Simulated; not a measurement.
## Band structure of InAs

```xyz
4
Lattice="4.3650 0.0000 0.0000 -2.1825 3.7802 0.0000 0.0000 0.0000 7.1735" Properties=species:S:1:pos:R:3 pbc="T T T"
In    0.0000    2.5201    0.0054
In    2.1825    1.2601    3.5921
As    0.0000    2.5201    2.6919
As    2.1825    1.2601    6.2786
```

Atoms are numbered in the order listed.

The structure comes from a relaxation in the same program, started in the wurtzite type, and has space group P6_3mc. Whether it is a known phase or the ground state wasn't checked.

No spin–orbit coupling, which matters for the heavy atoms here.

Theory: DFT, PBE, all-electron LAPW, scalar-relativistic.

The runs use a Γ-centred 11×11×6 k mesh, Fermi–Dirac smearing of 0.08 eV, basis error target 1 meV/atom, no spin polarisation.

Points in fractions of the reciprocal vectors of this cell: Γ (0, 0, 0), M (0.5, 0, 0), K (0.333, 0.333, 0), A (0, 0, 0.5), L (0.5, 0, 0.5), H (0.333, 0.333, 0.5). The path joins them by straight lines in the order Γ–M–K–Γ–A–L–H–A–L; legs that retrace an earlier one aren't tabulated. Energies are in eV from the Fermi level.

Q: Metal or insulator at this level of theory?

A: No gap opens: metallic or semimetallic.

Q: Tabulate bands 40 to 47, counted from the lowest band of the run, along the path.

A: 
| k (1/Å) | point | band 40 | band 41 | band 42 | band 43 | band 44 | band 45 | band 46 | band 47 |
| --- | --- | --- | --- | --- | --- | --- | --- | --- | --- |
| 0.00 | Γ | -1.12 | -1.12 | -0.70 | -0.26 | -0.17 | -0.17 | 0.44 | 3.56 |
| 0.21 |  | -2.12 | -1.90 | -1.36 | -0.43 | -0.33 | 0.81 | 1.35 | 3.32 |
| 0.42 |  | -3.40 | -3.10 | -1.81 | -0.92 | -0.68 | 1.49 | 1.75 | 3.69 |
| 0.62 |  | -4.52 | -3.45 | -2.17 | -1.57 | -0.99 | 1.54 | 1.75 | 3.56 |
| 0.83 | M | -5.04 | -3.36 | -2.30 | -1.95 | -1.11 | 1.47 | 1.77 | 3.44 |
| 0.95 |  | -5.05 | -3.35 | -2.49 | -1.97 | -1.35 | 1.83 | 2.09 | 3.25 |
| 1.07 |  | -5.10 | -3.38 | -2.77 | -2.07 | -1.81 | 2.69 | 2.73 | 2.89 |
| 1.19 |  | -5.21 | -3.57 | -2.74 | -2.25 | -2.16 | 2.58 | 3.32 | 3.56 |
| 1.31 | K | -5.38 | -3.68 | -2.50 | -2.50 | -2.29 | 2.47 | 3.67 | 3.67 |
| 1.55 |  | -4.81 | -3.25 | -3.09 | -1.91 | -1.80 | 2.84 | 2.91 | 3.50 |
| 1.79 |  | -3.70 | -3.20 | -2.32 | -1.12 | -1.05 | 2.00 | 2.60 | 3.38 |
| 2.03 |  | -2.26 | -2.16 | -1.44 | -0.48 | -0.42 | 0.99 | 1.56 | 3.23 |
| 2.27 | Γ | -1.12 | -1.12 | -0.70 | -0.26 | -0.17 | -0.17 | 0.44 | 3.56 |
| 2.38 |  | -1.35 | -1.09 | -1.09 | -0.22 | -0.22 | 0.31 | 0.48 | 3.61 |
| 2.49 |  | -2.19 | -1.01 | -1.01 | -0.34 | -0.34 | 0.59 | 0.85 | 3.71 |
| 2.60 |  | -3.03 | -0.87 | -0.87 | -0.51 | -0.51 | 0.76 | 1.04 | 3.93 |
| 2.71 | A | -3.82 | -0.70 | -0.70 | -0.70 | -0.70 | 0.95 | 0.95 | 4.18 |
| 2.92 |  | -3.95 | -1.43 | -1.43 | -0.90 | -0.90 | 1.72 | 1.72 | 3.62 |
| 3.12 |  | -4.52 | -1.98 | -1.98 | -1.32 | -1.32 | 1.85 | 1.85 | 3.55 |
| 3.33 |  | -5.31 | -1.97 | -1.97 | -1.66 | -1.66 | 1.39 | 1.39 | 3.19 |
| 3.54 | L | -5.67 | -1.88 | -1.88 | -1.79 | -1.79 | 1.19 | 1.19 | 2.97 |
| 3.66 |  | -5.67 | -2.17 | -2.17 | -1.69 | -1.69 | 1.39 | 1.39 | 3.14 |
| 3.78 |  | -5.66 | -2.62 | -2.62 | -1.62 | -1.62 | 1.70 | 1.70 | 3.68 |
| 3.90 |  | -5.66 | -2.98 | -2.98 | -1.55 | -1.55 | 1.85 | 1.85 | 4.34 |
| 4.02 | H | -5.67 | -3.10 | -3.10 | -1.52 | -1.52 | 1.87 | 1.87 | 4.41 |
| 4.26 |  | -5.46 | -2.69 | -2.69 | -1.67 | -1.67 | 1.99 | 1.99 | 4.18 |
| 4.50 |  | -4.73 | -1.94 | -1.94 | -1.78 | -1.78 | 2.33 | 2.33 | 3.49 |
| 4.74 |  | -4.00 | -1.54 | -1.54 | -1.00 | -1.00 | 1.90 | 1.90 | 3.49 |
| 4.98 | A | -3.82 | -0.70 | -0.70 | -0.70 | -0.70 | 0.95 | 0.95 | 4.18 |

Time and hardware: the run behind this (4 atoms in its input) took 3.8 min of wall time on one thread (processor not recorded). The program was a development build.
